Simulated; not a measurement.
Structure optimisation: caesium, omega (AlB2-type)

Theory: DFT, PBEsol, plane waves (420 eV) with PAW, scalar-relativistic. The PAW files were generated under PBE, with cores re-solved for the functional.

k-point mesh 5×5×6, Fermi-Dirac smearing 0.1 eV, no spin polarisation. Cell and atoms relax.

Starting structure:

```yaml
crystal:
  lattice:
    - [8.5460026433, 0.0, 0.0]
    - [-4.2730013217, 7.4010553899, 0.0]
    - [0.0, 0.0, 5.2386996204]
  atoms:
    - { symbol: Cs, position: [0.0, 0.0, 0.0] }
    - { symbol: Cs, position: [0.3333333333, 0.6666666667, 0.5] }
    - { symbol: Cs, position: [0.6666666667, 0.3333333333, 0.5] }
hamiltonian:
  xc: pbesol
  pseudopotentials:
    kind: paw
    paw:
      Cs: "pseudopotentials/Cs.paw"
basis:
  ecutwfc: 420
  fft_grid_basis: typed
kpoints:
  mp_grid: { grid: [5, 5, 6], shift: [0, 0, 0] }
magnetization:
  spin_polarized: false
scf:
  occupations: { method: fermi_dirac, width: 0.1 }
relax:
  max_steps: 60
  f_tol: 0.01
  cell: {}
```

What cell does the relaxation end in?

P6/mmm with a = 8.593 Å, c = 5.115 Å (c/a = 0.595); 109.02 Å³ per atom against 110.45 at the start (-1.3 %).

How much energy does the relaxation gain?

0.6 meV per atom.

The PBEsol relaxation behind this (3 atoms in its input) took 6.2 s (wall time) on 2 threads of AMD EPYC 9R45 (Zen 5). The command was `dft run input.yaml --threads 2 --pin off --max-ram 5120MiB --backend cpu --events-out ev --progress --plain --runs-dir out`. The host was shared, so the time is rough. The program was a development build.
